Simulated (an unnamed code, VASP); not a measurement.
## Si in two plane-wave programs

Aim: how closely do two programs agree when they are given the same cell, functional and k mesh? The cell is taken from a series of runs on this material, whose earlier steps may have relaxed, scaled, displaced or heated it; both programs get it as it stands.

Program: the unnamed code. Level of theory: plane waves, with VASP 6.6.1 beside it; PBEsol. Results are calculated unless marked as measured.

This is not the structure that Si takes at ambient pressure and room temperature (diamond type); it is a model or a phase of other conditions.

**1. Starting point**

The structure is hexagonal, space group P6_3/mmc (No. 194). The conventional cell has a = 3.840 Å, b = 3.840 Å, c = 6.271 Å, α = 90.00°, β = 90.00°, γ = 120.00°. Nearest to Si lie 4 Si at 2.35 Å.

**2. VASP: relaxation of cell and atoms, PBEsol, pair 1**

The relaxed volume is the usual yardstick between codes: in a stiff, nearly cubic crystal its relative difference is about their pressure difference at one cell divided by the bulk modulus.

Lines of VASP's logs that name or quote its potential files are left out.

The input, INCAR:

```
SYSTEM = Si
PREC = Accurate
ENCUT = 500
EDIFF = 1E-07
NELM = 120
ISMEAR = -1
SIGMA = 0.02
LREAL = .FALSE.
ALGO = Normal
GGA = PS
NBANDS = 14
LORBIT = 11
LWAVE = .FALSE.
LCHARG = .FALSE.
ISIF = 3
IBRION = 2
NSW = 80
EDIFFG = -0.005
LASPH = .TRUE.
GGA_COMPAT = .FALSE.
NELMIN = 4
EFERMI = MIDGAP
KPAR = 4
```

The input, POSCAR:

```
Si
1.0
    3.8400000000      0.0000000000      0.0000000000
   -1.9200000000      3.3255375500      0.0000000000
    0.0000000000      0.0000000000      6.2706937400
Si
4
Direct
    0.3333333433      0.6666666767      0.5625000000
    0.3333333433      0.6666666767      0.9375000000
    0.6666666767      0.3333333433      0.0625000000
    0.6666666767      0.3333333433      0.4375000000
```

The input, KPOINTS:

```
Automatic mesh
0
Gamma
10 10 6
0 0 0
```

PAW data sets: Si (PBE family, release 64).

Run with:

```console
$ mpirun -np 4 vasp_std
```

Numbers of over 12 decimals in the logs are rounded to 6 here.

Output:

```text
[banner, memory and clock lines left out]
running    4 mpi-ranks, on    1 nodes
 distrk:  each k-point on    1 cores,    4 groups
 distr:  one band on    1 cores,    1 groups

 POSCAR found type information on POSCAR Si
 POSCAR found :  1 types and       4 ions
|                                                                             |
|               ----> ADVICE to this user running VASP <----                  |
|                                                                             |
|     You enforced a specific xc type in the INCAR file but a different       |
|     [... a line on the potential file left out ...]
|     I HOPE YOU KNOW WHAT YOU ARE DOING!                                     |
|                                                                             |

 LDA part: xc-table for (Slater+PW92), standard interpolation
 POSCAR, INCAR and KPOINTS ok, starting setup
 FFT: planning ... GRIDC
 FFT: planning ... GRID_SOFT
 FFT: planning ... GRID
 WAVECAR not read
 entering main loop
       N       E                     dE             d eps       ncg     rms          rms(c)
DAV:   1     0.275570654928E+02    0.27557E+02   -0.59736E+03  1568   0.910E+02
DAV:   2    -0.212444921466E+02   -0.48802E+02   -0.43930E+02  2126   0.130E+02
DAV:   3    -0.233645105859E+02   -0.21200E+01   -0.20977E+01  2104   0.259E+01
DAV:   4    -0.233925969852E+02   -0.28086E-01   -0.28071E-01  1896   0.379E+00
DAV:   5    -0.233931318371E+02   -0.53485E-03   -0.53472E-03  2154   0.486E-01    0.703E+00
DAV:   6    -0.230832384947E+02    0.30989E+00   -0.12744E-01  1706   0.181E+00    0.421E+00
DAV:   7    -0.229418744156E+02    0.14136E+00   -0.24747E-01  1790   0.258E+00    0.245E-01
DAV:   8    -0.229430292428E+02   -0.11548E-02   -0.16380E-02  1868   0.739E-01    0.977E-02
DAV:   9    -0.229431800099E+02   -0.15077E-03   -0.49630E-04  2052   0.139E-01    0.772E-02
DAV:  10    -0.229432453203E+02   -0.65310E-04   -0.12799E-04  1766   0.625E-02    0.332E-02
DAV:  11    -0.229432450479E+02    0.27243E-06   -0.23154E-06  2036   0.974E-03    0.328E-03
DAV:  12    -0.229432454393E+02   -0.39147E-06   -0.51997E-07  1814   0.419E-03    0.184E-03
DAV:  13    -0.229432452789E+02    0.16044E-06   -0.12294E-07  1576   0.195E-03    0.565E-04
DAV:  14    -0.229432452861E+02   -0.71907E-08   -0.55603E-09  1042   0.536E-04
   1 F= -.22943245E+02 E0= -.22943243E+02  d E =-.229432E+02
[...]
2 F= -.22945422E+02 E0= -.22945421E+02  d E =-.217637E-02
[...]
3 F= -.22947010E+02 E0= -.22947009E+02  d E =-.376446E-02
[...]
4 F= -.22947879E+02 E0= -.22947878E+02  d E =-.868846E-03
[...]
5 F= -.22947951E+02 E0= -.22947950E+02  d E =-.940914E-03
[...]
6 F= -.22947950E+02 E0= -.22947950E+02  d E =-.940751E-03
 curvature:  -0.71 expect dE=-0.170E-04 dE for cont linesearch -0.165E-06
 ZBRENT: bracketing found
 ZBRENT: accuracy reached
 trial: gam= 0.02517 g(F)=  0.321E-06 g(S)=  0.237E-04 ort =-0.196E-04 (trialstep = 0.995E+00)
 search vector abs. value=  0.241E-04
 bond charge predicted
       N       E                     dE             d eps       ncg     rms          rms(c)
DAV:   1    -0.229479641265E+02   -0.13630E-04   -0.28765E-04  1814   0.906E-02    0.177E-02
DAV:   2    -0.229479577857E+02    0.63407E-05   -0.10160E-05  1826   0.181E-02    0.111E-02
DAV:   3    -0.229479551844E+02    0.26013E-05   -0.61764E-06  1742   0.123E-02    0.304E-03
DAV:   4    -0.229479552748E+02   -0.90408E-07   -0.22007E-07  1708   0.297E-03
   7 F= -.22947955E+02 E0= -.22947954E+02  d E =-.477882E-05
 trial-energy change:   -0.000005  1 .order   -0.000004   -0.000023    0.000016
 step:   0.6289(harm=  0.5877)  dis= 0.00002  next Energy=   -22.947958 (dE=-0.770E-05)
 reached required accuracy - stopping structural energy minimisation
```

From OUTCAR (step 2):

```text
ion  position               nearest neighbor table
   1  0.333  0.667  0.562-   4 2.35   2 2.35   4 2.35   4 2.35
   2  0.333  0.667  0.938-   3 2.35   1 2.35   3 2.35   3 2.35
   3  0.667  0.333  0.062-   2 2.35   4 2.35   2 2.35   2 2.35
   4  0.667  0.333  0.438-   1 2.35   3 2.35   1 2.35   1 2.35

  LATTYP: Found a hexagonal cell.
 ALAT       =     3.8400000000
 C/A-ratio  =     1.6329931615

 Subroutine GETGRP returns: Found 24 space group operations
 (whereof 12 operations were pure point group operations)

The static configuration has the point symmetry D_3d.
 The point group associated with its full space group is D_6h.

 Found     56 irreducible k-points:

   k-points           NKPTS =     56   k-points in BZ     NKDIM =     56   number of bands    NBANDS=     14

   dimension x,y,z NGX =    28 NGY =   28 NGZ =   48
   dimension x,y,z NGXF=    56 NGYF=   56 NGZF=   96

   ENCUT  =  500.0 eV  36.75 Ry    6.06 a.u.   7.00  7.00 11.43*2*pi/ulx,y,z

   NELECT =      16.0000    total number of electrons

 k-points in reciprocal lattice and weights: Automatic mesh
   0.00000000  0.00000000  0.00000000       0.002
   0.10000000  0.00000000  0.00000000       0.010
   0.20000000  0.00000000  0.00000000       0.010
   0.30000000 -0.00000000  0.00000000       0.010
   0.40000000 -0.00000000  0.00000000       0.010
   0.50000000  0.00000000  0.00000000       0.005
   0.10000000  0.10000000  0.00000000       0.010
   0.20000000  0.10000000  0.00000000       0.020
   0.30000000  0.10000000  0.00000000       0.020
[...]
0.40000000  0.20000000  0.50000000       0.010
   0.30000000  0.30000000  0.50000000       0.010

 average (electrostatic) potential at core
       1 -83.0599       2 -83.0599       3 -83.0599       4 -83.0599

 E-fermi :   6.1783

 k-point     1 :       0.0000    0.0000    0.0000
  band No.  band energies     occupation
    ...
      4       4.5036      2.00000
      5       4.5036      2.00000
      6       5.6762      2.00000
      7       6.0372      1.99828
      8       6.0372      1.99828
      9       7.0043      0.00000
     10       7.9821      0.00000
     11       7.9821      0.00000
     12       8.3248      0.00000
     13       9.5523      0.00000
    ...

 k-point     2 :       0.1000    0.0000    0.0000
  band No.  band energies     occupation
    ...
      4       3.5676      2.00000
      5       4.2630      2.00000
      6       5.1874      2.00000
      7       5.5003      2.00000
      8       5.8217      2.00000
      9       7.4612      0.00000
     10       8.3172      0.00000
     11       8.3405      0.00000
     12       8.4363      0.00000
     13       9.7513      0.00000
    ...

 k-point     3 :       0.2000    0.0000    0.0000
  band No.  band energies     occupation
    ...
      4       2.1348      2.00000
      5       3.6501      2.00000
      6       3.7815      2.00000
      7       4.9768      2.00000
      8       5.3767      2.00000
      9       7.1724      0.00000
     10       8.7660      0.00000
     11       8.9811      0.00000
     12       9.2621      0.00000
     13       9.6040      0.00000
    ...

  Total        0.0192778      0.0192778      0.0128346      0.0000000      0.0000000      0.0000000
  in kB        0.3851692      0.3851692      0.2564354      0.0000000      0.0000000      0.0000000
  external PRESSURE =       0.3422579 kB  Pullay stress =       0.0000000 kB

  energy-cutoff  :      500.00
  volume of cell :       80.19
      direct lattice vectors                 reciprocal lattice vectors
     3.825765430  0.000000000  0.000000000     0.261385602  0.150911048  0.000000000
    -1.912882715  3.313210050  0.000000000    -0.000000000  0.301822095  0.000000000
    -0.000000000 -0.000000000  6.326278787    -0.000000000 -0.000000000  0.158070808

 POSITION                                       TOTAL-FORCE (eV/Angst)
 -----------------------------------------------------------------------------------
      0.00000      2.20881      3.56177         0.000000      0.000000     -0.000681
      0.00000      2.20881      5.92764        -0.000000     -0.000000      0.000681
      1.91288      1.10440      0.39863         0.000000      0.000000     -0.000681
      1.91288      1.10440      2.76451        -0.000000     -0.000000      0.000681
 -----------------------------------------------------------------------------------
    total drift:                               -0.000002     -0.000003     -0.000000

  FREE ENERGIE OF THE ION-ELECTRON SYSTEM (eV)
  ---------------------------------------------------
  free  energy   TOTEN  =       -22.9479552748 eV

  energy  without entropy=      -22.9479533619  energy(sigma->0) =      -22.94795432

 reached required accuracy - stopping structural energy minimisation

 total charge
# of ion       s       p       d       tot
------------------------------------------
    1        0.752   0.937   0.000   1.689
    2        0.752   0.937   0.000   1.689
    3        0.752   0.937   0.000   1.689
    4        0.752   0.937   0.000   1.689
--------------------------------------------------
tot          3.006   3.750   0.000   6.756

[... 3 further parts left out ...]
```

CONTCAR:

```
Si
   1.00000000000000
     3.8257654295183516    0.0000000000000000    0.0000000000000000
    -1.9128827147591758    3.3132100503568425    0.0000000000000000
    -0.0000000000000000   -0.0000000000000000    6.3262787865809136
  Si
     4
Direct
     0.3333333432999979    0.6666666766999967    0.5630123702145208
     0.3333333432999979    0.6666666766999967    0.9369876297854792
     0.6666666766999967    0.3333333432999979    0.0630123702145206
     0.6666666766999967    0.3333333432999979    0.4369876297854794
```

The PAW data sets were made with PBE, which is usual practice but a small mismatch for other functionals. The run keeps the 24 symmetry operations of its start, so it cannot find a distortion of lower symmetry.

**3. The unnamed code: relaxation of cell and atoms, PBEsol, pair 1**

The unnamed code runs on its PAW soft_1 files.

The same cell, functional, mesh and smearing now go to the unnamed code.

The input, input.yaml:

```yaml
crystal:
  lattice:
    - [3.84, 0.0, 0.0]
    - [-1.92, 3.32553755, 0.0]
    - [0.0, 0.0, 6.27069374]
  atoms:
    - { symbol: Si, position: [0.33333333, 0.66666667, 0.5625] }
    - { symbol: Si, position: [0.33333333, 0.66666667, 0.9375] }
    - { symbol: Si, position: [0.66666667, 0.33333333, 0.0625] }
    - { symbol: Si, position: [0.66666667, 0.33333333, 0.4375] }
kpoints:
  mp_grid: { grid: [10, 10, 6] }
scf:
  occupations: { method: fermi_dirac, width: 0.02 }
hamiltonian:
  xc: pbesol
  pseudopotentials: { kind: paw, paw: { folder: soft_1 }, xc_functional: pbe }
basis:
  ecutwfc: 600
output:
  forces: true
  stress: true
relax:
  f_tol: 0.005
  max_steps: 70
  cell: { stress_tol: 0.02, p_target: 0 }
```

Run with:

```console
$ dft run input.yaml --threads 4 --pin off --max-ram 10240MiB --backend cpu --events-out ev --progress --plain --runs-dir out
```

Output:

```text
Engine: dft, aarch64-unknown-linux-gnu
Pseudopotentials: kind: paw
Pseudopotential: Si, paw, valence charge 4, recommended cutoff 420 eV (normal), soft_1/Si.paw
Functional definition: PBEsol
  exchange = pbesol_x
  correlation = pbesol_c
Crystal: 4 atoms, lattice volume = 80.077 Å³
Basis set: ecut = 600 eV, 2695 PW (Γ), exchange–correlation on 64×64×108 points (8 copies of the dense FFT grid, shifted against one another)
Bands: 12, of which v1, the nominal top of the filled ones, is band 8 counted from 1 (7 counted from 0)
Symmetry: 24 space group operations
Space group: P63/mmc (ITA 194), of the structure as read, at distance tolerance 4.3e-5 Å
k-points: 56 of 600
Non-local potential: Si, projectors of the file, l = 0: 2, l = 1: 2, l = 2: 1
PAW form: soft (Blöchl's): semilocal exchange-correlation on the pseudo side does not see the compensation charge
PAW frozen core: Si, regenerated for the run's functional, and the local potential with it (the file was generated under x = pbe(κ = 0.804, μ = 0.219515), c = pbe(β = 0.066725))
PAW one-centre angular grid: Si, 110 points (default); XC on 64 Gauss nodes
Initial density: superposition of atomic densities (chi_scale 0.1, normalization cell)
Initial wavefunctions: pseudopotential atomic-orbital guess
Functional: x = pbesol(κ = 0.804, μ = 0.123457), c = pbesol(β = 0.046)
SCF iter   1: F=—  HF=-2486.373250 eV  |F-HF|=—  |Δ(HF+E_count)|=         —  Δρ=4.58e-2  dr2=1.50e0  ethr=3.10e-3  ⟨swp⟩=7.8  Hψ=5477  notcnv=0
preconditioner: auto → none  [insulator: Δε(μ)=0.631 eV  Ē_g=7.991 eV  σ=0.020 eV  W_gap=1.00  n_scr=10 (ndim 8)  ℏωp=16.6 eV  f_vac=0.000  D(μ)=0.00/eV (n_scr^D=0)  ε∞_Penn≈5.3]
SCF iter   2: F=—  HF=-2485.992543 eV  |F-HF|=—  |Δ(HF+E_count)|=   3.81e-1  Δρ=1.96e-2  dr2=2.35e-1  ethr=3.10e-3  ⟨swp⟩=3.0  Hψ=1772  notcnv=0
SCF iter   3: F=—  HF=-2485.935095 eV  |F-HF|=—  |Δ(HF+E_count)|=   5.74e-2  Δρ=1.52e-3  dr2=1.22e-3  ethr=1.47e-3  ⟨swp⟩=2.9  Hψ=1108  notcnv=0
SCF iter   4: F=—  HF=-2485.935151 eV  |F-HF|=—  |Δ(HF+E_count)|=   5.63e-5  Δρ=9.24e-5  dr2=3.53e-6  ethr=7.62e-6  ⟨swp⟩=2.5  Hψ=1265  notcnv=0
SCF iter   5: F=—  HF=-2485.935151 eV  |F-HF|=—  |Δ(HF+E_count)|=   7.69e-8  Δρ=1.27e-5  dr2=1.00e-7  ethr=6.25e-10  ⟨swp⟩=5.6  Hψ=2767  notcnv=0
SCF iter   6: F=-2485.935151 eV  HF=-2485.935151 eV  |F-HF|=5.61e-9  |Δ(HF+E_count)|=   6.82e-8  Δρ=2.53e-6  dr2=8.65e-9  ethr=6.25e-10  ⟨swp⟩=4.7  Hψ=2313  notcnv=0
SCF 1 converged in 6 iterations: F = -2485.935151 eV  dr2 = 8.65e-9
  greatest PAW one-centre occupation: 0.626 electrons in one spin orbital (limit 2), on the Si atom at site 3 (counted from 0), in its partial waves of l = 0
relax step   1: F+E_penalty+E_count = -2485.93515125 eV  Δ(F+E_penalty+E_count) = +0.000e0 eV  max|allowed force component| = 5.677e-2 eV/Å  Δτ_max = 0.0000 Å  P = +0.077 GPa  Ω = 80.077 Å³  (6 SCF iters, dr2 threshold 1.00e-7 eV, accepted)
[...]
relax step   2: F+E_penalty+E_count = -2485.93837262 eV  Δ(F+E_penalty+E_count) = -3.221e-3 eV  max|allowed force component| = 9.794e-2 eV/Å  Δτ_max = 0.0089 Å  P = -0.031 GPa  Ω = 80.120 Å³  energy of the carried Pulay correction = -5.167e-7 eV  (4 SCF iters, dr2 threshold 4.00e-7 eV, accepted)
[...]
relax step   3: F+E_penalty+E_count = -2485.93973224 eV  Δ(F+E_penalty+E_count) = -1.360e-3 eV  max|allowed force component| = 3.052e-2 eV/Å  Δτ_max = 0.0047 Å  P = -0.006 GPa  Ω = 80.119 Å³  energy of the carried Pulay correction = -5.066e-7 eV  (4 SCF iters, dr2 threshold 4.00e-7 eV, accepted)
[...]
relax step   4: F+E_penalty+E_count = -2485.93980100 eV  Δ(F+E_penalty+E_count) = -6.876e-5 eV  max|allowed force component| = 5.806e-3 eV/Å  Δτ_max = 0.0009 Å  P = -0.000 GPa  Ω = 80.117 Å³  energy of the carried Pulay correction = -4.827e-7 eV  (3 SCF iters, dr2 threshold 5.82e-8 eV, accepted)
[...]
relax step   5: F+E_penalty+E_count = -2485.93980447 eV  Δ(F+E_penalty+E_count) = -3.474e-6 eV  max|allowed force component| = 5.226e-5 eV/Å  Δτ_max = 0.0001 Å  P = -0.000 GPa  Ω = 80.117 Å³  energy of the carried Pulay correction = -4.832e-7 eV  (3 SCF iters, dr2 threshold 3.84e-9 eV, accepted)
[...]
relax step   6: F+E_penalty+E_count = -2485.93980549 eV  Δ(F+E_penalty+E_count) = -1.014e-6 eV  max|allowed force component| = 6.626e-5 eV/Å  Δτ_max = 0.0000 Å  P = -0.000 GPa  Ω = 80.117 Å³  stress off target by 4.32e-4 GPa  SCF on the basis re-selected at this cell (its energy is not comparable with the rows above)  (4 SCF iters)
basis re-selected at this cell: Δ(F+E_penalty+E_count) = -1.014e-6 eV, ΔP = -0.000 GPa vs the last step (what re-selecting the basis moved, of the pressure what is left beyond the Pulay correction that the steps carried, after the strain that the cell walked since its last selection, with what the two solves' SCF thresholds leave and, on support functions, any second-order correction that the steps lacked; it is no m [...]
SCF converged after 4 iterations
Free energy (F): -2485.939805 eV
Harris-Foulkes:  -2485.939805 eV  (|F-HF|=1.36e-12)
Internal energy: -2485.939804 eV  (E = F + TS)
E sigma→0 (E₀):  -2485.939805 eV
Entropy (-TS):   -0.000002 eV (-0.000 meV/atom)
Fermi energy:    6.570671 eV
--- Per-component energies (eV) ---
  E_band       = 17.295589
  E_kinetic    = 162.039096
  E_local      = -98.724879  (includes V_loc(G=0)·N_el)
  E_nonlocal   = 91.647511
  E_hartree    = 29.851062
  E_xc         = -223.461215
  E_vxc        = -190.957898  (∫ρ·V_xc dr)
  E_paw        = -1991.030322  (= ΣΔE_a)
  E_vpaw       = -6.410403  (= ΣTr[D̂ρ^β])
  E_aug_tail   = 0.000032  (compensation charges beyond the density's cutoff)
  E_ewald      = -456.387332
  E_core_change = 0.126243  (= ΣΔE_core)
  E_smearing   = -0.000002  (= −TS)
  E_closure    = 0.000000  (closes the sum)
  Σ components = -2485.939805   (vs F -2485.939805, Δ=0.00e0)
--- Forces (eV/Å), atoms counted from 1 ---
  atom   1  Si    -0.00000000    -0.00000000     0.00006626
  atom   2  Si    -0.00000000    -0.00000000    -0.00006626
  atom   3  Si     0.00000000     0.00000000     0.00006626
  atom   4  Si     0.00000000     0.00000000    -0.00006626
  max |Σ_I F_I| component: 1.85e-17 eV/Å
--- Stress (GPa, compression-positive) ---
       -0.000083       0.000000      -0.000000
        0.000000      -0.000083       0.000000
       -0.000000       0.000000      -0.000432
  P = ⅓ Tr σ = -0.0002 GPa (-0.002 kbar)
--- Relaxed structure (5 steps of the walk, 5 accepted, 1 SCFs on fresh bases) ---
  F+E_penalty+E_count = -2485.93980549 eV   max|allowed force component| = 6.626e-5 eV/Å   (the final SCF, on the basis selected at the relaxed cell)
  cell:  # Å, volume = 80.1172 Å³
    - [3.824652, 0, 0]
    - [-1.912326, 3.312246, 0]
    - [0, 0, 6.324287]
  atoms:
    - { symbol: Si, position: [0.333333, 0.666667, 0.563005] }
    - { symbol: Si, position: [0.333333, 0.666667, 0.936995] }
    - { symbol: Si, position: [0.666667, 0.333333, 0.063005] }
    - { symbol: Si, position: [0.666667, 0.333333, 0.436995] }
```

Together with a second run for the bands and any earlier pass of the relaxation (not shown), it took 9.8 s on 4 threads of Arm Neoverse V1, shared host.

Reading the cycles: dr2 is the Hartree energy of the density residual (eV), the measure of convergence; HF is the Harris–Foulkes estimate of the energy, which meets the free energy F at convergence.

**4. Side by side**

Known differences besides the potentials themselves: the cutoff is 600 eV in the unnamed code and 500 eV in VASP; the unnamed code makes its cores anew for this functional, VASP keeps those of its PBE data sets; the unnamed code adds a Pulay correction to the stress that steers its cell, VASP none. Total energies have different zeros and are not compared.

Both answers:

| quantity | unnamed code | VASP | difference |
| --- | --- | --- | --- |
| volume (Å³) | 80.12 | 80.19 | -0.09 % |
| edge a after relaxation, in the typed setting (Å) | 3.825 | 3.826 | -0.03 % |
| edge c after relaxation, in the typed setting (Å) | 6.324 | 6.326 | -0.03 % |

[end of part 1 of 2]

[Lines on the potential files, build, host, timing and source positions are cut from VASP's logs without a mark.]

[Logs are printed without paths, hosts, clocks, repeated set-up lines and the standing remarks that a program may print on its own settings, such as how far it seeks lower states.]

[Hosts, paths, dates, database ids (printed as entryN), source tags and the programs' standing remarks are cut or masked in the printed files.]

[VASP runs that did not converge can be left out without a line of their own.]
